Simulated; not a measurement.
## LaAs: projected DOS by orbital

```xyz
2
Lattice="0.0000 3.4030 3.4030 3.4030 0.0000 3.4030 3.4030 3.4030 0.0000" Properties=species:S:1:pos:R:3 pbc="T T T"
La    0.0000    0.0000    0.0000
As    1.7015    1.7015    1.7015
```

Atom numbers follow the list: La1, As2.

The structure comes from a relaxation in the same program, started in the zincblende type, and has space group F-43m. Whether it is a known phase or the ground state wasn't checked.

No spin–orbit coupling, which matters for the heavy atoms here.

All numbers below come from DFT, PBE, all-electron LAPW, scalar-relativistic.

Numerical set-up: a Γ-centred 10×10×10 k mesh, Fermi–Dirac smearing of 0.03 eV, basis error target 0.5 meV/atom, no spin polarisation.

States per eV for one atom of each kind, in 0.4 eV bins named by their centres, from the valence-band top, projected on a minimal set of Löwdin-orthogonalised atomic shells; orbitals are real harmonics on the Cartesian axes, equal curves share a column, and empty bins are left out, as is all above 2.3 eV, near the top of the computed bands.

La1 4f:

```
# E all fz3 fxz2=fyz2 fz(x2-y2) fxyz fx(x2-3y2)=fy(3x2-y2)
-8.8 0.01 0.00 0.00 0.00 0.01 0.00
-8.4 0.02 0.00 0.00 0.00 0.01 0.00
-1.6 0.03 0.00 0.00 0.00 0.01 0.00
-1.2 0.05 0.01 0.01 0.01 0.02 0.01
-0.8 0.16 0.02 0.02 0.03 0.01 0.02
-0.4 0.12 0.01 0.02 0.03 0.01 0.02
0.0 0.04 0.00 0.01 0.01 0.00 0.01
1.6 0.21 0.02 0.02 0.03 0.08 0.02
2.0 1.15 0.07 0.08 0.09 0.68 0.08
```

La1 5d:

```
# E all dz2=dx2-y2 dxz=dyz=dxy
-8.8 0.08 0.00 0.03
-8.4 0.49 0.00 0.16
-2.0 0.02 0.01 0.00
-1.6 0.68 0.17 0.11
-1.2 0.71 0.14 0.14
-0.8 1.84 0.25 0.45
-0.4 0.64 0.07 0.17
0.0 0.10 0.01 0.03
1.6 1.58 0.10 0.46
2.0 1.13 0.19 0.25
```

As2 4p:

```
# E all pz=px=py
-2.0 0.04 0.01
-1.6 1.32 0.44
-1.2 1.84 0.61
-0.8 3.68 1.23
-0.4 2.05 0.68
0.0 0.61 0.20
1.6 0.09 0.03
2.0 0.11 0.04
```

La1 6s:

```
# E all
-8.8 0.21
-8.4 0.17
-2.0 0.01
-1.6 0.28
-1.2 0.27
-0.8 0.10
-0.4 0.04
1.6 0.06
2.0 0.18
```

As2 4s:

```
# E all
-8.8 0.90
-8.4 2.89
-1.6 0.01
-1.2 0.01
1.6 0.04
2.0 0.03
```

Run time: the run behind this (2 atoms in its input) took 45 s (wall time) on one thread of Arm Neoverse V2, with a peak memory of 0.35 GiB. The command was `dft run input.yaml --threads 1 --pin off --max-ram 2048MiB --backend cpu --events-out ev --progress --plain --runs-dir out`. The host was shared with other jobs. The program was a development build.
